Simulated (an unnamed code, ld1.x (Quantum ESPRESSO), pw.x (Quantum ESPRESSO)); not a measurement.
# C (Z = 6): does the RRKJ potential hold in the solid?

```json
{"Element": "carbon (C)", "Generator": "ld1.x (Quantum ESPRESSO) 7.5", "Type": "norm-conserving RRKJ (Kleinman–Bylander form)", "Functional": "PBEsol", "Relativity": "scalar-relativistic", "Frozen core": "[He]", "Valence charge": "4", "Reference configuration": "2s2 2p2", "Partial waves": "2p (bound): rc 2.70 bohr; 3d channel at 0.4 Ry: rc 2.65 bohr; 2s (bound): rc 1.15 bohr", "Local potential": "the s channel", "Core correction": "Bessel-smoothed model core inside 0.60 bohr", "rho0": "0.01"}
```

Atomic tests: cutoffs needed: 35 Ry and 90 Ry (the cutoffs (Ry, on a coarse ladder) from which the occupation-weighted sum of valence levels, in a spherical-Bessel basis at the reference potential, stays within 10 and 1 mRy of its value at 400 Ry); ghost test: no extra level below or beside the all-electron valence levels (p, d, s, f tested) (spherical-Bessel basis up to 400 Ry, 20 bohr box); configuration tests: 1 of 7 tests not solved or not reliable.

Crystal test: bcc C in pw.x 7.5, no spin, 18³ k-points, Fermi–Dirac smearing 0.01 Ry, cutoffs 110/440 Ry. The lattice is a test structure that the element need not adopt, and mesh and smearing are coarse.

pw.x input:

```
&control
  calculation='scf', prefix='x', pseudo_dir='./', outdir='./tmp', tstress=.true., disk_io='low'
/
&system
  ibrav=0, nat=1, ntyp=1, ecutwfc=110, ecutrho=440, nbnd=9,
  occupations='smearing', smearing='fd', degauss=0.01
/
&electrons
  conv_thr=1e-09, mixing_beta=0.4, electron_maxstep=70
/
ATOMIC_SPECIES
C 1.0 C.UPF
CELL_PARAMETERS angstrom
  -1.16434459 1.16434459 1.16434459
  1.16434459 -1.16434459 1.16434459
  1.16434459 1.16434459 -1.16434459
ATOMIC_POSITIONS crystal
C 0.0000 0.0000 0.0000
K_POINTS automatic
18 18 18 0 0 0
```

```bash
pw.x < C.scf.in > C.scf.out
```

Q: How does the run end?

A: It converges; the pressure is 2.62 GPa against 4.37 GPa from all-electron LAPW. The largest radius (2.70 bohr) exceeds half the bond length (1.91 bohr), so the spheres overlap, which is one possible source of error among others. This is a poor potential for the solid. Atomic configuration tests: 1 of 7 tests not solved or not reliable. The log shows:

```
Message from routine setup:
     using ibrav=0 with symmetry is DISCOURAGED, use correct ibrav instead
     lattice parameter (alat)  =       3.8110  a.u.
     unit-cell volume          =      42.6090 (a.u.)^3
     number of electrons       =         4.00
     number of Kohn-Sham states=            9
     kinetic-energy cutoff     =     110.0000  Ry
     charge density cutoff     =     440.0000  Ry
     scf convergence threshold =      1.0E-09
     Exchange-correlation= PBESOL
     number of k points=   195  Fermi-Dirac smearing, width (Ry)=  0.0100
     iteration #  1     ecut=   110.00 Ry     beta= 0.40
     total energy              =     -12.54272569 Ry
     estimated scf accuracy    <       0.00103341 Ry
     iteration #  2     ecut=   110.00 Ry     beta= 0.40
     total energy              =     -12.54274944 Ry
     estimated scf accuracy    <       0.00035573 Ry
     iteration #  3     ecut=   110.00 Ry     beta= 0.40
     total energy              =     -12.54276048 Ry
     estimated scf accuracy    <       0.00000314 Ry
     iteration #  4     ecut=   110.00 Ry     beta= 0.40
     total energy              =     -12.54276063 Ry
     estimated scf accuracy    <          4.6E-09 Ry
     iteration #  5     ecut=   110.00 Ry     beta= 0.40
     the Fermi energy is    12.7938 ev
!    total energy              =     -12.54276063 Ry
     estimated scf accuracy    <          2.3E-10 Ry
     smearing contrib. (-TS)   =      -0.00155587 Ry
     The total energy is F=E-TS. E is the sum of the following terms:
     one-electron contribution =       5.45379278 Ry
     hartree contribution      =       0.20763829 Ry
     xc contribution           =      -4.97081822 Ry
     ewald contribution        =     -13.23181761 Ry
     convergence has been achieved in   5 iterations
          total   stress  (Ry/bohr**3)                   (kbar)     P=       26.24
```

Timing: one of the runs behind this took 0.65 s of wall time on one thread of Arm Neoverse V2. The machine was shared with other jobs, which can slow a run.
